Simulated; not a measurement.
**LaGa2 (AlB2 type): zero-pressure volume and bulk modulus with rPW86-PBE + rVV10**

The task here is to estimate one member of a computed series from the others.

Method: DFT rPW86-PBE + rVV10, scalar-relativistic, plane waves, PAW.

2 further runs of the same task are left out: 2 set aside as unsound or not needed.

## The structure to begin with

It takes space group P6/mmm (No. 191, hexagonal). Conventional cell: a = 4.303 Å, b = 4.303 Å, c = 4.437 Å, α = 90.00°, β = 90.00°, γ = 120.00°. La (site symmetry 6/mmm) is surrounded by 12 Ga at 3.33 Å. Ga (site symmetry -6m2) is surrounded by 3 Ga at 2.48 Å.

As a file:

```
La Ga
1.0
     4.30334    0.00000    0.00000
    -2.15167    3.72680    0.00000
     0.00000    0.00000    4.43716
La Ga
1 2
Direct
  0.00000 0.00000 0.00000
  0.33333 0.66667 0.50000
  0.66667 0.33333 0.50000
```

At PBE, an earlier run found 1.28 GPa for this cell of 23.721 Å³/atom (8×8×6 mesh), a metal on this mesh.

Set-up of the first run:

File input.yaml:

```yaml
crystal:
  lattice:
    - [4.3033393601, 0.0, 0.0]
    - [-2.1516696801, 3.726801207, 0.0]
    - [0.0, 0.0, 4.4371601256]
  atoms:
    - { symbol: La, position: [0.0, 0.0, 0.0] }
    - { symbol: Ga, position: [0.3333333333, 0.6666666667, 0.5] }
    - { symbol: Ga, position: [0.6666666667, 0.3333333333, 0.5] }
basis:
  ecutwfc: 420
  ecutrho_ratio: 4
kpoints:
  mp_grid: { grid: [8, 8, 6] }
hamiltonian:
  xc: { exchange: rpw86, correlation: pbe }
  dispersion: rvv10
scf:
  occupations: { method: gaussian, width: 0.05 }
output:
  forces: true
  stress: true
  eigenvalues: true
relax:
  f_tol: 0.02
  max_steps: 40
  cell: { stress_tol: 0.2, fix: [volume] }
```

On the command line:

```sh
dft run input.yaml --threads 4 --pin off --max-ram 6144MiB --backend cpu --events-out ev --progress --plain --runs-dir out
```

Steps of the session up to this table: At the given cell; Stepping to 24.075 Å³/atom; Stepping to 24.499 Å³/atom; Volume × 0.98 of the new zero; Volume × 1.02 of the new zero; Volume × 0.96 of the new zero; Volume × 1.04 of the new zero.

One table of the session follows, with a row left open; its other results are not shown here.

It belongs to the step «Energy and pressure against volume». 

| volume (Å³/atom) | energy (meV/atom) | pressure (GPa) |
| --- | --- | --- |
| 23.519 | 8.51 | 2.88 |
| 24.009 | 2.07 | 1.37 |
| 24.499 | 0.00 | 0.01 |
| 24.989 | ? | ? |
| 25.479 | 7.22 | -2.30 |

Estimate the missing values for volume (Å³/atom) = 24.989.

Worked estimate for «energy (meV/atom)». A straight line through the neighbours (24.499, 0.00) and (25.479, 7.22) gives 0.00 + (7.22 − 0.00) × (24.989 − 24.499) / (25.479 − 24.499) = 3.61; a parabola fitted to 3 rows on both sides gives 1.72.

The run gave: energy (meV/atom): 1.84; pressure (GPa): -1.21. In «energy (meV/atom)» the line misses by +1.77 and the parabola by -0.12.

Time and hardware: 8 of the runs behind this (inputs of 3 atoms) needed 4.1 to 5 s of wall time each (median 4.8 s), on 4 threads of Arm Neoverse V1. Of these: PBE fixed-volume relaxation, 4.1 s. The hosts were shared, so the times are rough. The program was a development build.
